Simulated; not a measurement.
# ScAlN2: a single-point run

Aim: a sound single-point run of ScAlN2. The structure is shown as the input types it. The cell is built on a prototype (ordering on rocksalt) and needn't be the phase found in nature.

Program: an electronic-structure code. Level of theory: density functional or hybrid calculation with the settings of its input, plane waves (as first typed). These are calculated values, not measurements.

## Step 1: The system as given

It takes space group P4/mmm (No. 123, tetragonal). Conventional cell: a = 3.045 Å, b = 3.045 Å, c = 4.319 Å, α = 90.00°, β = 90.00°, γ = 90.00°. Around Sc (site symmetry 4/mmm) lie 6 N at 2.15 to 2.16 Å. N (site symmetry 4/mmm) is surrounded by 4 Al at 2.15 Å and 2 Sc at 2.16 Å. Al (site symmetry 4/mmm) has 6 N at 2.15 to 2.16 Å as nearest neighbours. Around N (site symmetry 4/mmm) lie 4 Sc at 2.15 Å and 2 Al at 2.16 Å.

Coordinates:

```xyz
4
Lattice="3.0446 0.0000 0.0000 0.0000 3.0446 0.0000 0.0000 0.0000 4.3190" Properties=species:S:1:pos:R:3 pbc="T T T"
Sc    0.0000    0.0000    0.0000
N     0.0000    0.0000    2.1595
Al    1.5223    1.5223    2.1595
N     1.5223    1.5223    0.0000
```

## Step 2: Input and run

The input, input.yaml:

```yaml
crystal:
  lattice:
    - [3.0446085432, 0.0, 0.0]
    - [0.0, 3.0446085432, 0.0]
    - [0.0, 0.0, 4.3189807854]
  atoms:
    - { symbol: Sc, position: [0.0, 0.0, 0.0] }
    - { symbol: "N", position: [0.0, 0.0, 0.5] }
    - { symbol: Al, position: [0.5, 0.5, 0.5] }
    - { symbol: "N", position: [0.5, 0.5, 0.0] }
kpoints:
  mp_grid: { grid: [6, 6, 4] }
hamiltonian:
  xc: pbesol
scf:
  occupations: { method: fixed }
  n_extra_bands: 5
  max_iter: 1
output:
  forces: true
  stress: true
  eigenvalues: true
```

On the command line:

```console
$ dft run input.yaml --threads 4 --pin off --max-ram 3686MiB --backend cpu --events-out ev --progress --plain --runs-dir out
```

**Question.** How will this run end, and is anything wrong with its input?

No self-consistency after 1 cycle. The density residual dr2 stood at 0.0544 eV (threshold 1.0e-7). Its numbers are not properties of the system.

The suspect setting: scf.max_iter is 1. The run was allowed too few self-consistency cycles to reach its threshold.

Fix: delete scf.max_iter (the default then holds).

Timing: of two timed runs behind this (inputs of 4 atoms; 1 unconverged or failed), the shorter lasted 0.4 s of wall time and the longer 0.63 s, on 4 threads of Intel Xeon Platinum 8259CL (Skylake/Cascade Lake). The hosts were shared, so the times are rough. The program was a development build.
